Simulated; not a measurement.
Equation of state of palladium, fcc

The calculation used an electronic-structure code, DFT, RPBE, plane waves (420 eV) with PAW, scalar-relativistic. The PAW files were generated under PBE, with cores re-solved for the functional.

The cell is scaled uniformly from the relaxed one, with fractional coordinates and shape fixed. Energies are extrapolated to zero smearing, pressures are those at the given smearing. Magnetic state: spin not included.

```json
{"V (Å³/atom)": "13.923", "E − E₀ (meV/atom)": "131.4", "P (GPa)": "26.40"}
{"V (Å³/atom)": "14.556", "E − E₀ (meV/atom)": "51.6", "P (GPa)": "15.14"}
{"V (Å³/atom)": "15.189", "E − E₀ (meV/atom)": "10.8", "P (GPa)": "6.49"}
{"V (Å³/atom)": "15.822", "E − E₀ (meV/atom)": "0.1", "P (GPa)": "-0.15"}
{"V (Å³/atom)": "16.455", "E − E₀ (meV/atom)": "12.3", "P (GPa)": "-5.25"}
{"V (Å³/atom)": "17.088", "E − E₀ (meV/atom)": "42.0", "P (GPa)": "-9.13"}
{"V (Å³/atom)": "17.721", "E − E₀ (meV/atom)": "85.2", "P (GPa)": "-12.06"}
```

**Question.** Fit a third-order Birch-Murnaghan equation.

**Answer.** V₀ = 15.77 Å³/atom, B₀ = 147 GPa, B₀′ = 5.6.

Cost: 7 timed runs behind this (RPBE equation of state) took 3.5 to 6.1 s of wall time each (median 5 s), on one thread (processor not recorded). The program was a development build.
